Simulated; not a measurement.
**Structures of CoGe₃: which is lowest?**

Plane-wave DFT with scalar-relativistic PAW potentials, cutoff 420 eV, Γ-centred meshes chosen by cell and gap, Gaussian smearing with energies taken to zero width. Every cell was relaxed (cell and atoms) in a run of its own, within the symmetry of its start. Functional: PBE.

Relaxed structures (starts from databases or built by putting these elements on another compound's sites):
A. Pm-3m, 4 atoms in the computed cell, a = 4.012 Å; sites (symmetry × multiplicity) Co m-3m × 1, Ge 4/mm.m × 3; start: built
B. Pm-3n, 8 atoms in the computed cell, a = 5.056 Å; sites (symmetry × multiplicity) Co m-3. × 2, Ge -4m.2 × 6; start: built

Question: Rank them by energy. Could pressure change the order?

Answer:
| structure | group | E − E(lowest) (meV/atom) | V (Å³/atom) | gap on mesh (eV) |
| --- | --- | --- | --- | --- |
| B | Pm-3n | 0.0 | 16.16 | 0.00 |
| A | Pm-3m | 54 | 16.14 | 0.00 |

B is lowest, 54 meV/atom under A. The two lowest differ in volume by under 3 %, too little for a first-order estimate of what pressure does to that pair (other pairs aren't weighed here); with rigid cells even 3 % in favour of the higher one would need about 18 GPa. Other structures may lie lower than all of these, and vibrations aren't counted.

Magnetic cells started from one order each; another order can shift an energy by tens of meV per atom.

Cost: of two timed runs behind this (PBE cell relaxation; inputs of 4 to 8 atoms), the shorter took 2.7 min of wall time and the longer 5.4 min, on one thread of Arm Neoverse V1. Launch command: `dft run input.yaml --threads 1 --pin off --max-ram 2560MiB --backend cpu --events-out ev --progress --plain --runs-dir out`. The hosts were shared, so the times are rough. The program was a development build.
